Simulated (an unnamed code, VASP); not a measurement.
# Ru (free-standing square Ru monolayer, spacing 2.603 A): VASP beside the unnamed code

One calculation is typed for both programs; each brings its own data sets. How far apart do they land? The cell is taken from a series of runs on this material, whose earlier steps may have relaxed, scaled, displaced or heated it; both programs get it as it stands.

Program: the unnamed code. Level of theory: plane waves, with VASP 6.6.1 beside it; PBE. Results are calculated unless marked as measured.

## (1) Starting point

The cell holds 1 atom: 1 Ru. Its edges and angles: a = 3.036 Å, b = 3.036 Å, c = 14.000 Å, α = 90.0°, β = 90.0°, γ = 90.0°. As first built, before any earlier steps moved the atoms or strained the cell (in the runner's words): model lattice. Vacuum lies along c.

## (2) the unnamed code: single point, PBE

The unnamed code runs on its PAW soft_1 files.

With cell and atoms fixed, the geometry can't cause a difference; cores, projectors, grids and the points listed under the comparison can.

The input, input.yaml:

```yaml
crystal:
  lattice:
    - [3.03559356, 0.0, 0.0]
    - [0.0, 3.03559356, 0.0]
    - [0.0, 0.0, 14.0]
  atoms:
    - { symbol: Ru, position: [0.0, 0.0, 0.5], spin: 0.45 }
magnetization:
  spin_polarized: true
kpoints:
  mp_grid: { grid: [22, 22, 1] }
hamiltonian:
  xc: pbe
  pseudopotentials: { kind: paw, paw: { folder: soft_1 } }
scf:
  occupations: { method: fermi_dirac, width: 0.05 }
  max_iter: 120
  convergence: { dr2_threshold: 1.0e-08 }
  lower_state_search: "off"
basis:
  ecutwfc: 420.0
output:
  stress: true
```

The run is started by

```bash
$ dft run input.yaml --threads 1 --pin off --max-ram 2560MiB --backend cpu --events-out ev --progress --plain --runs-dir out
```

Numbers of over 12 decimals in the logs are rounded to 6 here.

Log:

```text
Warning: output.stress: scf.convergence.dr2_threshold = 1e-8 eV is looser than the 1e-10 eV advised for a printed stress (1e-10 eV for each atom of the cell: 1). What an SCF threshold leaves in a stress goes as its square root, and in the free energy as the threshold itself, and one threshold admits the most on a small cell: [figures from the program's tests cut] Set scf.convergence.dr2_threshold to 1e-10 eV or tighter. The threshold is an SCF's pass mark: one that does not reach it within its budget of iterations ends unconverged, or closes short of it on a stop that the run arms, and scf.convergence.dr2_threshold's page says what that costs each kind of run
Engine: dft, aarch64-unknown-linux-gnu
Pseudopotentials: kind: paw
Pseudopotential: Ru, paw, valence charge 16, recommended cutoff 420 eV (normal), soft_1/Ru.paw
Functional definition: PBE
  parameter kappa = 0.804
  parameter beta = 0.066725
  exchange = pbe_x(kappa = kappa, mu = beta*pi^2/3)
  correlation = pbe_c(beta = beta)
Crystal: 1 atoms, lattice volume = 129.008 Å³
Basis set: ecut = 420 eV, 2471 PW (Γ)
Bands: 13, of which v1, the nominal top of the filled ones, is band 8 counted from 1 (7 counted from 0)
Symmetry: 16 space group operations
Space group: P4/mmm (ITA 123), of the structure as read, at distance tolerance 5.1e-5 Å
Magnetic group: BNS 123.339 (UNI 999), of the structure as read, at distance tolerance 5.1e-5 Å
k-points: 78 of 484
Non-local potential: Ru, projectors of the file, l = 0: 3, l = 1: 2, l = 2: 2, l = 3: 1
PAW form: soft (Blöchl's): semilocal exchange-correlation on the pseudo side does not see the compensation charge
PAW one-centre angular grid: Ru, 590 points (default); XC on 64 Gauss nodes
Initial density: superposition of atomic densities (neutral atoms: chi_scale 0, normalization atom)
Starting moments: Σ|m| = 0.45 μB on 1 of 1 site
Initial wavefunctions: pseudopotential atomic-orbital guess
Functional: x = pbe(κ = 0.804, μ = 0.219515), c = pbe(β = 0.066725)
SCF iter   1: F=—  HF=-5874.326230 eV  |F-HF|=—  |Δ(HF+E_count)|=         —  Δρ=1.30e-2 (↑1.17e-2 ↓1.30e-2)  dr2=7.85e-1  dr2_m=2.80e-2  M=0.657 μB ∫|m|=0.659 μB  β_m=1.00  ethr=3.10e-3  ⟨swp⟩=5.4  Hψ=10856  notcnv=0
preconditioner: auto → LDOS  [metal: Δε(μ)=0.009 eV  Ē_g=5.046 eV  σ=0.050 eV  W_gap=0.05  n_scr=8 (ndim 8)  ℏωp=9.2 eV  f_vac=0.678  D(μ)=5.19/eV (n_scr^D=40)]
spin=Collinear: LDOS preconditioning applied to the charge; magnetization (m = ρ↑ − ρ↓) channel mixes plain (no charge-response kernel on spin).
SCF iter   2: F=—  HF=-5874.284031 eV  |F-HF|=—  |Δ(HF+E_count)|=   4.22e-2  Δρ=1.52e-2 (↑5.91e-3 ↓1.52e-2)  dr2=3.12e-1  dr2_m=1.07e-1  M=1.159 μB ∫|m|=1.165 μB  β_m=1.00  ethr=3.10e-3  ⟨swp⟩=2.0  Hψ=3870  notcnv=0  defer=6
SCF iter   3: F=—  HF=-5874.336933 eV  |F-HF|=—  |Δ(HF+E_count)|=   5.29e-2  Δρ=1.45e-2 (↑1.31e-2 ↓1.45e-2)  dr2=7.28e-2  dr2_m=1.93e-1  M=1.860 μB ∫|m|=1.867 μB  β_m=1.00  ethr=1.95e-3  ⟨swp⟩=2.5  Hψ=3368  notcnv=0  defer=6
SCF iter   4: F=—  HF=-5874.474037 eV  |F-HF|=—  |Δ(HF+E_count)|=   1.37e-1  Δρ=9.54e-3 (↑9.24e-3 ↓9.54e-3)  dr2=2.64e-2  dr2_m=9.54e-2  M=2.351 μB ∫|m|=2.362 μB  β_m=1.00  ethr=4.55e-4  ⟨swp⟩=2.1  Hψ=4238  notcnv=0  defer=4
SCF iter   5: F=—  HF=-5874.543210 eV  |F-HF|=—  |Δ(HF+E_count)|=   6.92e-2  Δρ=4.91e-3 (↑4.65e-3 ↓4.91e-3)  dr2=4.66e-3  dr2_m=2.36e-2  M=2.556 μB ∫|m|=2.570 μB  β_m=1.00  ethr=1.65e-4  ⟨swp⟩=2.9  Hψ=4150  notcnv=0  defer=4
SCF iter   6: F=—  HF=-5874.592663 eV  |F-HF|=—  |Δ(HF+E_count)|=   4.95e-2  Δρ=2.67e-3 (↑2.67e-3 ↓1.95e-3)  dr2=5.11e-3  dr2_m=4.71e-3  M=2.640 μB ∫|m|=2.658 μB  β_m=0.30  ethr=2.91e-5  ⟨swp⟩=2.2  Hψ=4383  notcnv=0  defer=5
Mixer restart at iter 6: flushing history
spin-set hold released at iteration 6 (site moments contracting): the magnetisation degrees of freedom join the quasi-Newton model from the next iteration; the mixer history was flushed
SCF iter   7: F=—  HF=-5874.626876 eV  |F-HF|=—  |Δ(HF+E_count)|=   3.42e-2  Δρ=2.10e-3 (↑2.10e-3 ↓1.78e-3)  dr2=2.22e-3  dr2_m=3.84e-3  M=2.652 μB ∫|m|=2.671 μB  β_m=0.65  ethr=2.91e-5  ⟨swp⟩=1.7  Hψ=2728  notcnv=0  defer=5
SCF iter   8: F=—  HF=-5874.664694 eV  |F-HF|=—  |Δ(HF+E_count)|=   3.78e-2  Δρ=8.50e-4 (↑8.01e-4 ↓8.50e-4)  dr2=1.26e-4  dr2_m=7.51e-4  M=2.695 μB ∫|m|=2.718 μB  β_m=0.82  ethr=1.39e-5  ⟨swp⟩=2.5  Hψ=4127  notcnv=0  defer=5
SCF iter   9: F=—  HF=-5874.665166 eV  |F-HF|=—  |Δ(HF+E_count)|=   4.72e-4  Δρ=2.29e-4 (↑6.30e-5 ↓2.29e-4)  dr2=6.86e-5  dr2_m=1.95e-5  M=2.704 μB ∫|m|=2.728 μB  β_m=0.84  ethr=7.86e-7  ⟨swp⟩=2.3  Hψ=3798  notcnv=0  defer=5
SCF iter  10: F=—  HF=-5874.665173 eV  |F-HF|=—  |Δ(HF+E_count)|=   6.41e-6  Δρ=3.78e-5 (↑2.44e-5 ↓3.78e-5)  dr2=1.96e-6  dr2_m=5.02e-7  M=2.705 μB ∫|m|=2.730 μB  β_m=0.83  ethr=4.29e-7  ⟨swp⟩=2.4  Hψ=2993  notcnv=0  defer=5
SCF iter  11: F=—  HF=-5874.665174 eV  |F-HF|=—  |Δ(HF+E_count)|=   1.77e-6  Δρ=1.39e-5 (↑9.87e-6 ↓1.39e-5)  dr2=5.86e-7  dr2_m=8.31e-8  M=2.705 μB ∫|m|=2.730 μB  β_m=0.89  ethr=1.23e-8  ⟨swp⟩=2.0  Hψ=3210  notcnv=0  defer=5
SCF iter  12: F=—  HF=-5874.665174 eV  |F-HF|=—  |Δ(HF+E_count)|=   1.15e-7  Δρ=7.22e-6 (↑3.50e-6 ↓7.22e-6)  dr2=1.11e-7  dr2_m=1.42e-8  M=2.705 μB ∫|m|=2.730 μB  β_m=0.84  ethr=3.66e-9  ⟨swp⟩=2.3  Hψ=2994  notcnv=0  defer=5
iter 13 met the thresholds in force, and the SCF goes on: an eigenvalue changes by 0.37 meV, over its tolerance of 0.16 meV (output.eigenvalues, Limitations)
SCF iter  13: F=-5874.665174 eV  HF=-5874.665174 eV  |F-HF|=1.76e-10  |Δ(HF+E_count)|=   1.83e-8  Δρ=1.26e-6 (↑6.45e-7 ↓1.26e-6)  dr2=3.93e-9  dr2_m=5.24e-10  M=2.706 μB ∫|m|=2.730 μB  β_m=0.92  ethr=6.25e-11  ⟨swp⟩=3.3  Hψ=7832  notcnv=0
SCF iter  14: F=-5874.665174 eV  HF=-5874.665174 eV  |F-HF|=1.27e-11  |Δ(HF+E_count)|=   2.03e-9  Δρ=1.19e-7 (↑7.52e-8 ↓1.19e-7)  dr2=4.43e-11  dr2_m=5.93e-12  M=2.706 μB ∫|m|=2.730 μB  ethr=2.46e-11  ⟨swp⟩=2.1  Hψ=6269  notcnv=0
SCF 1 converged in 14 iterations: F = -5874.665174 eV  dr2 = 4.43e-11
  greatest PAW one-centre occupation: 0.999 electrons in one spin orbital (limit 2), on the Ru atom at site 0 (counted from 0), in its partial waves of l = 0
SCF converged after 14 iterations
an eigenvalue changed by more than its tolerance at an iteration that met the thresholds in force, so the SCF went on 1 time: the last check found none over its tolerance
Magnetization: 2.7056 μB (9.3528 up, 6.6472 down)
Absolute magnetization: 2.7300 μB (∫|ρ↑−ρ↓|, with the PAW one-centre terms)
Spin contamination: 0.0206 ħ² per cell (⟨S²⟩ above its minimum at these occupations)
Per-site moments (μB) at R_I (Å): [(2.478116, 1.252182)]
Free energy (F): -5874.665174 eV
Harris-Foulkes:  -5874.665174 eV  (|F-HF|=1.27e-11)
Internal energy: -5874.649680 eV  (E = F + TS)
E sigma→0 (E₀):  -5874.657427 eV
Entropy (-TS):   -0.015494 eV (-15.494 meV/atom)
Fermi energy:    -1.547397 eV
--- Per-component energies (eV) ---
  E_band       = -433.001389
  E_kinetic    = 451.716419
  E_local      = -6477.842564  (includes V_loc(G=0)·N_el)
  E_nonlocal   = 420.937822
  E_hartree    = 2834.309283
  E_xc         = -163.705952
  E_vxc        = -206.219081  (∫ρ·V_xc dr)
  E_paw        = -3504.352545  (= ΣΔE_a)
  E_vpaw       = -290.213772  (= ΣTr[D̂ρ^β])
  E_aug_tail   = 0.000674  (compensation charges beyond the density's cutoff)
  E_ewald      = 564.287182
  E_smearing   = -0.015494  (= −TS)
  E_closure    = 0.000000  (closes the sum)
  Σ components = -5874.665174   (vs F -5874.665174, Δ=0.00e0)
--- Stress (GPa, compression-positive) ---
       -5.673029       0.000000       0.000000
        0.000000      -5.673029       0.000000
        0.000000       0.000000      -0.000340
  P = ⅓ Tr σ = -3.7821 GPa (-37.821 kbar)
```

Wall time 17 s (1 thread of Arm Neoverse V2, shared host); peak memory 0.48 GiB.

## (3) VASP: single point, PBE

The same cell, functional, mesh and smearing now go to VASP, with its own data sets.

Lines of VASP's logs that name or quote its potential files are left out.

The input, INCAR:

```
SYSTEM = Ru
PREC = Accurate
ENCUT = 500
EDIFF = 1E-06
NELM = 200
ISMEAR = -1
SIGMA = 0.05
LREAL = .FALSE.
ALGO = Normal
GGA = PE
NBANDS = 15
ISPIN = 2
MAGMOM = 2.48
LASPH = .TRUE.
LMAXMIX = 4
LORBIT = 11
LWAVE = .FALSE.
LCHARG = .FALSE.
ISIF = 2
GGA_COMPAT = .FALSE.
```

The input, POSCAR:

```
Ru
1.0
    3.0355935600      0.0000000000      0.0000000000
    0.0000000000      3.0355935600      0.0000000000
    0.0000000000      0.0000000000     14.0000000000
Ru
1
Direct
    0.0000000000      0.0000000000      0.5000000000
```

The input, KPOINTS:

```
Automatic mesh
0
Gamma
22 22 1
0 0 0
```

Potentials, in the order of the species: Ru_pv (PBE family, release 64).

The run is started by

```bash
$ mpirun -np 1 vasp_std
```

Log:

```text
[banner, memory and clock lines left out]
running    1 mpi-ranks, on    1 nodes
 distrk:  each k-point on    1 cores,    1 groups
 distr:  one band on    1 cores,    1 groups

 POSCAR found type information on POSCAR Ru
 POSCAR found :  1 types and       1 ions
 LDA part: xc-table for (Slater+PW92), standard interpolation
 POSCAR, INCAR and KPOINTS ok, starting setup
 FFT: planning ... GRIDC
 FFT: planning ... GRID_SOFT
 FFT: planning ... GRID
 WAVECAR not read
 entering main loop
       N       E                     dE             d eps       ncg     rms          rms(c)
DAV:   1     0.531523876425E+02    0.53152E+02   -0.72924E+03  6032   0.660E+02
DAV:   2    -0.385991954390E+01   -0.57012E+02   -0.51712E+02  5506   0.164E+02
DAV:   3    -0.507630515367E+01   -0.12164E+01   -0.11844E+01  5576   0.226E+01
DAV:   4    -0.509319031729E+01   -0.16885E-01   -0.16879E-01  6831   0.232E+00
DAV:   5    -0.509334275853E+01   -0.15244E-03   -0.15244E-03  5937   0.178E-01    0.376E+00
DAV:   6    -0.514929714600E+01   -0.55954E-01   -0.76264E-01  5219   0.663E+00    0.175E+00
DAV:   7    -0.513430060437E+01    0.14997E-01   -0.46597E-02  5313   0.165E+00    0.104E+00
DAV:   8    -0.515386006575E+01   -0.19559E-01   -0.17674E-02  4953   0.890E-01    0.563E-01
DAV:   9    -0.516940922263E+01   -0.15549E-01   -0.89443E-03  5156   0.475E-01    0.259E-01
DAV:  10    -0.517269477109E+01   -0.32855E-02   -0.83809E-04  5131   0.158E-01    0.123E-01
DAV:  11    -0.517295063436E+01   -0.25586E-03   -0.24922E-04  5116   0.113E-01    0.443E-02
DAV:  12    -0.517272464109E+01    0.22599E-03   -0.92402E-05  5149   0.490E-02    0.322E-02
DAV:  13    -0.517260179375E+01    0.12285E-03   -0.44939E-05  5044   0.390E-02    0.190E-02
DAV:  14    -0.517247326315E+01    0.12853E-03   -0.51013E-05  4932   0.406E-02    0.105E-02
DAV:  15    -0.517261707912E+01   -0.14382E-03   -0.31687E-05  4792   0.264E-02    0.828E-03
DAV:  16    -0.517270699127E+01   -0.89912E-04   -0.83311E-06  5044   0.149E-02    0.551E-03
DAV:  17    -0.517281218287E+01   -0.10519E-03   -0.87420E-06  5247   0.117E-02    0.430E-03
DAV:  18    -0.517289422717E+01   -0.82044E-04   -0.39111E-06  4794   0.719E-03    0.232E-03
DAV:  19    -0.517295200840E+01   -0.57781E-04   -0.38919E-06  4471   0.545E-03    0.161E-03
DAV:  20    -0.517297284458E+01   -0.20836E-04   -0.87551E-07  4171   0.299E-03    0.755E-04
DAV:  21    -0.517297933728E+01   -0.64927E-05   -0.21296E-07  3900   0.172E-03    0.243E-04
DAV:  22    -0.517298040263E+01   -0.10654E-05   -0.30255E-08  3642   0.761E-04    0.149E-04
DAV:  23    -0.517298093043E+01   -0.52779E-06   -0.13214E-08  3712   0.434E-04
   1 F= -.51729809E+01 E0= -.51652075E+01  d E =-.155468E-01  mag=     2.7052
```

Hardware: 1 MPI rank of AMD EPYC 9R45 (Zen 5), shared host.

Parts of OUTCAR (step 3):

```text
ion  position               nearest neighbor table
   1  0.000  0.000  0.500-

  LATTYP: Found a simple tetragonal cell.
 ALAT       =     3.0355935600
 C/A-ratio  =     4.6119481160

 Subroutine GETGRP returns: Found 16 space group operations
 (whereof 16 operations were pure point group operations)

The static configuration has the point symmetry D_4h.

 Found     78 irreducible k-points:

   k-points           NKPTS =     78   k-points in BZ     NKDIM =     78   number of bands    NBANDS=     15

   dimension x,y,z NGX =    24 NGY =   24 NGZ =  108
   dimension x,y,z NGXF=    48 NGYF=   48 NGZF=  216

   ENCUT  =  500.0 eV  36.75 Ry    6.06 a.u.   5.53  5.53 25.53*2*pi/ulx,y,z

   NELECT =      14.0000    total number of electrons

 k-points in reciprocal lattice and weights: Automatic mesh
   0.00000000  0.00000000  0.00000000       0.002
   0.04545455  0.00000000  0.00000000       0.008
   0.09090909  0.00000000  0.00000000       0.008
   0.13636364  0.00000000  0.00000000       0.008
   0.18181818  0.00000000  0.00000000       0.008
   0.22727273  0.00000000  0.00000000       0.008
   0.27272727  0.00000000  0.00000000       0.008
   0.31818182  0.00000000  0.00000000       0.008
   0.36363636  0.00000000  0.00000000       0.008
[...]
0.50000000  0.45454545  0.00000000       0.008
   0.50000000  0.50000000  0.00000000       0.002

 average (electrostatic) potential at core
       1 -81.8502

 E-fermi :  -2.6558

 spin component 1
 k-point     1 :       0.0000    0.0000    0.0000
  band No.  band energies     occupation
    ...
      5      -5.4541      1.00000
      6      -4.8150      1.00000
      7      -3.6263      1.00000
      8      -3.6263      1.00000
      9      -2.9729      0.99824
     10      -1.3180      0.00000
     11       1.4825      0.00000
     12       2.6283      0.00000
     13       3.1601      0.00000
     14       6.2031      0.00000
    ...

 k-point     2 :       0.0455    0.0000    0.0000
  band No.  band energies     occupation
    ...
      5      -5.4319      1.00000
      6      -4.8030      1.00000
      7      -3.6765      1.00000
      8      -3.6237      1.00000
      9      -2.9936      0.99884
     10      -1.2534      0.00000
     11       1.5150      0.00000
     12       2.6657      0.00000
     13       3.1915      0.00000
     14       6.2408      0.00000
    ...

 k-point     3 :       0.0909    0.0000    0.0000
  band No.  band energies     occupation
    ...
      5      -5.3601      1.00000
      6      -4.7666      1.00000
      7      -3.8117      1.00000
      8      -3.6160      1.00000
      9      -3.0534      0.99965
     10      -1.0732      0.00000
     11       1.6126      0.00000
     12       2.7771      0.00000
     13       3.2858      0.00000
     14       6.3530      0.00000
    ...

 k-point     4 :       0.1364    0.0000    0.0000
  band No.  band energies     occupation
    ...
      5      -5.2221      1.00000
      6      -4.7032      1.00000
      7      -3.9993      1.00000
      8      -3.6039      1.00000
      9      -3.1456      0.99994
     10      -0.8055      0.00000
     11       1.7754      0.00000
     12       2.9606      0.00000
     13       3.4430      0.00000
     14       6.5371      0.00000
    ...

 k-point     5 :       0.1818    0.0000    0.0000
  band No.  band energies     occupation
    ...
      5      -5.0013      1.00000
      6      -4.5993      1.00000
      7      -4.2095      1.00000
      8      -3.5882      1.00000
      9      -3.2610      0.99999
     10      -0.4734      0.00000
     11       2.0036      0.00000
     12       3.2131      0.00000
     13       3.6635      0.00000
     14       6.7877      0.00000
    ...

 k-point     6 :       0.2273    0.0000    0.0000
  band No.  band energies     occupation
    ...
      5      -4.7509      1.00000
      6      -4.4208      1.00000
      7      -4.3855      1.00000
      8      -3.5703      1.00000
      9      -3.3885      1.00000
     10      -0.0912      0.00000
     11       2.2972      0.00000
     12       3.5305      0.00000
     13       3.9473      0.00000
     14       6.2138      0.00000
    ...

  Total       -4.5709659     -4.5709659     -0.0092528      0.0000000     -0.0000000      0.0000000
  in kB      -56.7679594    -56.7679594     -0.1149127      0.0000000     -0.0000000      0.0000000
  external PRESSURE =     -37.8836105 kB  Pullay stress =       0.0000000 kB

  energy-cutoff  :      500.00
  volume of cell :      129.01
      direct lattice vectors                 reciprocal lattice vectors
     3.035593560  0.000000000  0.000000000     0.329424865  0.000000000  0.000000000
     0.000000000  3.035593560  0.000000000     0.000000000  0.329424865  0.000000000
     0.000000000  0.000000000 14.000000000     0.000000000  0.000000000  0.071428571

 POSITION                                       TOTAL-FORCE (eV/Angst)
 -----------------------------------------------------------------------------------
      0.00000      0.00000      7.00000         0.000000      0.000000      0.000000
 -----------------------------------------------------------------------------------
    total drift:                               -0.000000     -0.000000      0.000000

  FREE ENERGIE OF THE ION-ELECTRON SYSTEM (eV)
  ---------------------------------------------------
  free  energy   TOTEN  =        -5.1729809304 eV

  energy  without entropy=       -5.1574341081  energy(sigma->0) =       -5.16520752

 total charge
# of ion       s       p       d       tot
------------------------------------------
    1        0.273   6.022   5.861  12.156

 magnetization (x)
# of ion       s       p       d       tot
------------------------------------------
    1        0.041   0.006   2.396   2.443

[... 6 further parts left out ...]
```

## (4) Side by side

Known differences besides the potentials themselves: VASP starts from the moments at which the unnamed code ended; the data sets hold 16 valence electrons in the unnamed code (on its PAW soft_1 files) and 14 in VASP; the cutoff is 420 eV in the unnamed code and 500 eV in VASP; site moments are counted in spheres of each program's own size. Total energies have different zeros and are not compared.

Both answers:

```csv
quantity,unnamed code,VASP,difference
pressure (GPa),-3.78,-3.79,+0.01
total moment (μB),2.71,2.71,0.00
moment on Ru1 (μB),2.48,2.44,+0.04
```

Where the cell holds vacuum, a pressure given here is an average over it and none of the material.

## (5) Summary of results

| Quantity | Value |
| --- | --- |
| difference in total moment (single point, PBE) | 3.6e-4 μB |

The difference in total moment is 3.6e-4 μB (single point, PBE). The data sets hold unlike numbers of valence electrons (16 in the unnamed code and 14 in VASP), so part of the differences may come from the potentials. How closely two codes agree says nothing of how well the functional describes the real material.

[Lines on the potential files, build, host, timing and source positions are cut from VASP's logs without a mark.]

[Logs are printed without paths, hosts, clocks, repeated set-up lines and the standing remarks that a program may print on its own settings, such as how far it seeks lower states.]

[Hosts, paths, dates, database ids (printed as entryN), source tags and the programs' standing remarks are cut or masked in the printed files.]

[VASP runs that did not converge can be left out without a line of their own.]
